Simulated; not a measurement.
Computed with DFT PBE, scalar-relativistic, plane waves, PAW. All cells share a 420 eV cutoff and Γ-centred k meshes spaced at most about 0.3 Å⁻¹ (about 0.25 or finer for metals, 2π included). No spin polarisation.

Each guess is relaxed in cell and atoms at zero pressure, on a coarse mesh first where it starts far from rest and then on a converged one. The steps can't lower the symmetry of the start, but it can rise. Energies are static (0 K, no zero-point motion).

Two unrelaxed guesses for MoW:

A.

```
Mo W
1.0
     3.28096    0.00000    0.00000
     0.00000    3.28096    0.00000
     0.00000    0.00000    3.28096
Mo W
1 1
Direct
  0.00000 0.00000 0.00000
  0.50000 0.50000 0.50000
```

B.

```
Mo W
1.0
     3.24163    0.00000    0.00000
    -1.62081    2.80733    0.00000
     0.00000    0.00000    4.73565
Mo W
1 1
Direct
  0.00000 0.00000 0.00000
  0.00000 0.00000 0.50000
```

Question: Where do they end, and which end is lower?

Answer: A ends lower, by 1.04 eV/atom. A: Pm-3m at 17.7 Å³/atom → Pm-3m (caesium chloride type) at 16.0 Å³/atom; B: P6/mmm at 21.5 Å³/atom → P6/mmm at 17.2 Å³/atom. Counting all near atoms (those within 1.25 times the shortest distance at each site; a plus sign parts nearer from farther groups), the end of A has Mo 8+6, W 8+6 and the end of B has Mo 8, W 8. End of A. Conventional cell: a = 3.172 Å. Mo is surrounded by 8 W at 2.75 Å and 6 Mo at 3.17 Å; around W lie 8 Mo at 2.75 Å and 6 W at 3.17 Å. End of B. Conventional cell: a = 2.779 Å, c = 5.128 Å. Mo is surrounded by 2 W at 2.56 Å and 6 Mo at 2.78 Å; W is surrounded by 2 Mo at 2.56 Å and 6 W at 2.78 Å.

Cells without such a test can be saddle points. Shaken at random and relaxed again, the end of A came back. Spin–orbit coupling, which can matter for W, is left out.
